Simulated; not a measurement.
A crystal relaxed with r2SCAN has space group Cm (No. 8) and a = 12.899 Å, b = 3.858 Å, c = 6.777 Å, β = 99.7°.

| atom | site | x | y | z |
| --- | --- | --- | --- | --- |
| B | 2a | 0.0055 | 0.0000 | 0.0134 |
| B | 2a | 0.4954 | 0.0000 | 0.4899 |
| B | 2a | 0.2485 | 0.5000 | 0.2497 |
| Al | 2a | 0.2522 | 0.0000 | 0.7500 |
| Xx | 2a | 0.4570 | 0.0000 | 0.8202 |
| Xx | 2a | 0.4310 | 0.5000 | 0.3119 |
| Xx | 2a | 0.1854 | 0.0000 | 0.0865 |
| Xx | 2a | 0.1750 | 0.5000 | 0.5285 |

The r2SCAN gap is indirect, 0.29 eV (Γ to L₂), below the direct gap of 0.51 eV at Γ. The HSE06 gap is indirect, 0.69 eV (Γ to L₂), below the direct gap of 1.00 eV at Γ. The PBE gap is indirect, 0.16 eV (Γ to L₂), below the direct gap of 0.33 eV at Γ. Meshes: r2SCAN 8×8×4, HSE06 4×4×2, PBE 8×8×4.

**Question.** Which element is Xx?
A. P
B. As
C. Bi
D. Sb

**Answer.** D. Xx is Sb: AlB₃Sb₄ as one 8-atom ordering (Cm) on the zincblende lattice. Around B lie 4 Sb at 2.29–2.38 Å; around B lie 4 Sb at 2.29–2.37 Å; around B lie 4 Sb at 2.25–2.32 Å; around Al lie 4 Sb at 2.54–2.61 Å; around Sb lie 3 B at 2.36–2.37 Å and 1 Al at 2.61 Å; around Sb lie 4 B at 2.32–2.38 Å; around Sb lie 3 B at 2.29–2.30 Å and 1 Al at 2.57 Å; around Sb lie 2 B at 2.25–2.29 Å and 2 Al at 2.54 Å.

The calculation is spin-unpolarised, and the structure need not be a phase that has been made.

No spin-orbit coupling is included; it can move band edges with weight on the heavy atoms by tenths of an eV.

The meshes of the hybrids are coarse, so their gaps aren't converged to the digits shown.

Time and hardware: 6 timed runs behind this (inputs of 8 atoms) took 50 s to 9.2 min of wall time each (median 2.5 min), on 4 threads of Intel Xeon at 2.5 GHz (Skylake/Cascade Lake). Of these: PBE band structure, 50 s; r2SCAN single point, 67 s; PBE relaxation, 2 min; r2SCAN relaxation, 3 min; HSE06 single point, 7.8 min. Each time covers all that its run computed. The hosts were shared, so the times are rough. The program was a development build.
